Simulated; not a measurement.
**MgO: pressure against volume**

The task here is to estimate one member of a computed series from the others.

Computed with an electronic-structure code (DFT PBE, scalar-relativistic, unless a step's input says otherwise).

1 further run of the same task is left out (set aside as unsound or not needed).

## The starting structure

It takes space group Fm-3m (No. 225, cubic). The conventional cell has a = 4.254 Å, b = 4.254 Å, c = 4.254 Å, α = 90.00°, β = 90.00°, γ = 90.00°. Mg (site symmetry m-3m) has 6 O at 2.13 Å as nearest neighbours. O (site symmetry m-3m) is surrounded by 6 Mg at 2.13 Å.

Structure file:

```xyz
2
Lattice="0.0000 2.1269 2.1269 2.1269 0.0000 2.1269 2.1269 2.1269 0.0000" Properties=species:S:1:pos:R:3 pbc="T T T"
Mg    0.0000    0.0000    0.0000
O     2.1269    2.1269    2.1269
```

The cell was relaxed by PAW from a hypothetical start (rocksalt type); it needn't be the stable phase of this composition.

Atoms are numbered in the order of the input: Mg1, O2.

Set-up of the first run:

input.yaml

```yaml
crystal:
  lattice:
    - [0.0, 2.0838691604, 2.0838691604]
    - [2.0838691604, 0.0, 2.0838691604]
    - [2.0838691604, 2.0838691604, 0.0]
  atoms:
    - { symbol: Mg, position: [0.0, 0.0, 0.0] }
    - { symbol: O, position: [0.5, 0.5, 0.5] }
kpoints:
  mp_grid: { grid: [16, 16, 16] }
scf:
  occupations: { method: fermi_dirac, width: 0.05 }
hamiltonian:
  xc: pbe
  pseudopotentials: { kind: all_electron, lapw: { basis_error: 0.001 } }
output:
  forces: true
  stress: true
  eigenvalues: true
```

Steps of the session up to this table: Volume × 0.9405, LAPW; Volume × 0.9405, PAW; Volume × 0.9405, crystal datasets; Volume × 0.97, LAPW; Volume × 0.97, PAW; Volume × 1.03, LAPW; Volume × 1.03, PAW; Volume × 1.06, LAPW; Volume × 1.06, PAW; Volume × 1.06, crystal datasets.

One table of the session follows, with a row left open; its other results are not shown here.

It belongs to the step «The equation of state». 

```
          method  volume (Å³/atom)  gap on the k mesh (eV)
            LAPW             9.049                    5.05
            LAPW             9.333                    4.75
            LAPW             9.622                    4.46
            LAPW             9.910                       ?
            LAPW            10.199                    3.93
             PAW             9.049                    5.06
             PAW             9.333                    4.75
             PAW             9.622                    4.46
             PAW             9.910                    4.19
             PAW            10.199                    3.94
crystal datasets             9.049                    5.05
crystal datasets             9.622                    4.46
crystal datasets            10.199                    3.93
```

Q: Estimate the row for LAPW, 9.910 from the others.

As computed: gap on the k mesh (eV): 4.18. In the column «gap on the k mesh (eV)» it lies between PAW, 10.199 (3.94) and PAW, 9.910 (4.19).

Limits of these values: Warnings in the runs' records: crystal datasets made.

Timing: 13 timed runs behind this (inputs of 2 atoms) needed 2.4 to 13 s of wall time each (median 10 s), on one thread (processor not recorded). The program was a development build.
